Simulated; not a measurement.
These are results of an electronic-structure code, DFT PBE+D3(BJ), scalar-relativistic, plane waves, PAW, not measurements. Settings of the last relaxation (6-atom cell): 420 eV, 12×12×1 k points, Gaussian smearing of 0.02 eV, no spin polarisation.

The zero of energy is the elements' standard structures at the same level (O₂ as a molecule); no fitted shifts are applied.

Problem. Propose a candidate for a two-dimensional semiconductor with formula HfO₂, with a gap near 1.9 eV, a formation energy near −2.67 eV/atom and about 1.4 Å² per atom, in a cell of 6 atoms. Its symmetry should be p-3m1 (No. 72).

Solution. HfO₂, layer group p-3m1 (No. 72). Only a and b repeat, and vacuum parts the sheet from its images along c. Hf at height 1.17 Å has 6 O at 2.14 Å; O at height 2.33 Å has 3 Hf at 2.14 Å and 1 O at 2.33 Å; O at height 0.00 Å has 3 Hf at 2.14 Å and 1 O at 2.33 Å.

```
Hf O
1.0
     3.10668    0.00000    0.00000
    -1.55334    2.69046    0.00000
     0.00000    0.00000   39.67236
Hf O
2 4
Direct
  0.66667 0.33333 0.20850
  0.33333 0.66667 0.34605
  0.00000 0.00000 0.23785
  0.00000 0.00000 0.17909
  0.00000 0.00000 0.31669
  0.00000 0.00000 0.37545
```

| Quantity | Value |
| --- | --- |
| Area per atom | 1.39 Å² |
| Thickness between the outermost nuclei | 7.79 Å |
| Formation energy | −2.667 eV/atom |
| Gap on the 12×12×1 mesh of the 6-atom cell | 1.89 eV |

The cell was found from a structure generator's guess, not taken from experiment. Other answers may fit too; this one was computed.

Spin–orbit coupling, which can matter for Hf, is left out. Kohn–Sham gaps at this level usually fall short of measured ones. Symmetry constrained the relaxation, so the result can be a saddle point.

Wall time of the runs with 6 atoms in the input, where recorded: PBE+D3(BJ) single point, 17 s; PBE+D3(BJ) cell relaxation (2 runs), 1.9 to 2.9 min each. They ran on one thread of Arm Neoverse N1. Launch command: `dft run input.yaml --threads 1 --pin off --max-ram 2560MiB --backend cpu --events-out ev --progress --plain --runs-dir out`. The times give a sense of scale, and aren't a controlled comparison. The hosts were shared, and the program was a development build.
